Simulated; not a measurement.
Free-standing sheet of SiTeS (a trial structure of the 1H type), relaxed with PBE+D3(BJ):

```yaml
crystal:
  lattice:
    - [3.29586, 0.00000, 0.00000]
    - [-1.64793, 2.85430, 0.00000]
    - [0.00000, 0.00000, 32.00000]
  periodic: [true, true, false]
  atoms:
    - { symbol: Si, position: [0.00000, 0.00000, 0.50994] }
    - { symbol: S, position: [0.33333, 0.66667, 0.55183] }
    - { symbol: Te, position: [0.33333, 0.66667, 0.43823] }
```

Theory: DFT PBE+D3(BJ), scalar-relativistic, plane waves, PAW. Settings: cutoff 420 eV, Γ-centred mesh 15×15×1 on the computed 3-atom cell, Gaussian smearing of 0.10 eV; no spin polarisation. The sheet is isolated along c (Coulomb cut-off).

```
Band gap on the sampled k points : none (metal)
Work function                    : 4.79 eV (top face), 4.40 eV (bottom face)
```

Task: What does HSE06+D3(BJ) give at the same atoms (9×9×1 mesh, 420 eV)?

Result: Band gap on the sampled k points none (metal or semimetal); work function 5.01 eV (top face), 4.69 eV (bottom face).

Task: What does r2SCAN give at the same atoms (15×15×1 mesh, 500 eV)?

Result: Band gap on the sampled k points none (metal or semimetal); work function 4.86 eV (top face), 4.49 eV (bottom face).

Spin-orbit coupling is left out, which matters for the bands of heavy elements.

Wall time of the runs with 3 atoms in the input: r2SCAN single point, 1.8 min; PBE+D3(BJ) single point, 2.5 min; HSE06+D3(BJ) single point, 16 min. They ran on one thread (processor not recorded). Launch command of the longest: `dft run input.yaml --threads 1 --pin off --max-ram 3072MiB --backend cpu --events-out ev --progress --plain --runs-dir out`. This isn't a like-for-like benchmark. The program was a development build.
